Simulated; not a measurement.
## Zone-centre phonons of Ga₂SbN: input and output

Level of theory: DFT PBEsol, scalar-relativistic, plane waves, PAW.

Launched with:
```bash
dft run input.yaml --threads 2 --pin off --max-ram 6144MiB --backend cpu --events-out ev --progress --plain --runs-dir out
```

Input (bare energies are in eV):
```yaml
crystal:
  lattice:
    - [3.1501176184, 0.0, 0.0]
    - [-1.5750588092, 2.7280818824, 0.0]
    - [0.0, 0.0, 8.6258009735]
  atoms:
    - { symbol: Ga, position: [0.3333333333, 0.6666666667, 0.1474361466] }
    - { symbol: Ga, position: [0.6666666667, 0.3333333333, 0.4549011175] }
    - { symbol: Sb, position: [0.6666666667, 0.3333333333, 0.7695314366] }
    - { symbol: "N", position: [0.3333333333, 0.6666666667, 0.3781312994] }
basis:
  ecutwfc: 420
kpoints:
  mp_grid: { grid: [12, 12, 6] }
hamiltonian:
  xc: pbesol
scf:
  occupations: { method: fermi_dirac, width: 0.15 }
output:
  eigenvalues: true
phonons:
  method: dfpt
  eigenvectors: true
```

Results section of the output:
```
--- Phonons (Γ-DFPT): 8 representative perturbations + reference, on 242 of 864 k-points (Σ response iterations 31) ---
  k mesh reduced under 2 symmetry operations, with k and −k counted as one. Each operation leaves every solved perturbation unchanged. A smaller set is not used because it would not reduce the number of displacements ...
  ASR residual: 3.275e-5 → 0.000e0 eV/Å²; symmetrization residual: 8.041e-6 eV/Å²
  ASR residual per site (eV/Å²): 1.37e-5 7.51e-6 2.07e-5 3.28e-5
  Γ frequencies (cm⁻¹): 0.00 0.00 0.00 40.77 40.77 80.28 80.28 127.34 248.43 494.29 547.92 547.92
  non-analytic LO–TO correction: not included (Born effective charges unavailable; polar crystals: no LO–TO splitting at Γ)
```

The run took 2.2 min on 2 threads of Intel(R) Xeon(R) 6975P-C (Granite Rapids) (shared host), peak memory 2 GiB.

The cell was built by swapping an element in a database structure (itself possibly hypothetical) and relaxing; it need not be the stable form of this composition. In a metal, frequencies and elastic constants depend on the k mesh and the smearing, soft modes and shear constants most. The crystal is built of layers and no dispersion correction was added, so the binding between them is poorly described, and with it their spacing and whatever depends on it.